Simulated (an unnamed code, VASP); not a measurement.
# PbSe: VASP beside the unnamed code

```
Pb Se
1.0
     4.31558    0.00000    0.00000
     0.00000    4.31558    0.00000
     0.00000    0.00000   24.15473
Pb Se
4 4
Direct
  0.00000 0.00000 0.31587
  0.50000 0.50000 0.43182
  0.00000 0.00000 0.56818
  0.50000 0.50000 0.68413
  0.50000 0.50000 0.31258
  0.00000 0.00000 0.43394
  0.50000 0.50000 0.56606
  0.00000 0.00000 0.68742
```

Alike in both runs: functional PBEsol; k mesh 8 × 8 × 1; occupations gaussian, width 0.05 eV; no spin polarisation.

The unnamed code relaxed the structure, and its values are those at the end. VASP's run is a single point on that final structure, the one shown.

```csv
,VASP,unnamed code
version,VASP 6.6.1,unnamed code
potentials or method,"VASP PAW PBE potentials, release 64 (Pb_d, Se)","scalar-relativistic, plane waves, PAW"
plane-wave cutoff (eV),520,420
valence electrons in the cell,80,120
```

```tsv
	VASP	unnamed code	unnamed code less VASP
gap on the k mesh at the Fermi level (eV)	1.10	1.10	0.000
least direct gap on the mesh (eV)	1.10	1.10	0.000
rms of the force components (eV/Å)	0.004	0.002	-0.0026
```

With one functional, cell and mesh, what is left measures potentials, basis and numerics. The two sets of potentials don't hold the same shells in valence. The unnamed code warned: «xc_potential_rough_in_thin_density».

Caveats: the PAW data sets were made with another functional, which shifts forces and pressure a little (VASP); spin-orbit coupling is left out, which as a rule narrows the gap of such compounds by several tenths of an eV.

How long it took:

- unnamed code: 91 s of wall time on 2 threads of an Intel Xeon Platinum 8488C (Sapphire Rapids), started by `dft run input.yaml --threads 2 --pin off --max-ram 4096MiB --backend cpu --events-out ev --progress --plain --runs-dir out`.

Each run was timed once on a host shared with other jobs, which can slow it. The unnamed code's time covers its whole relaxation, of 4 steps. The unnamed code was a development build.
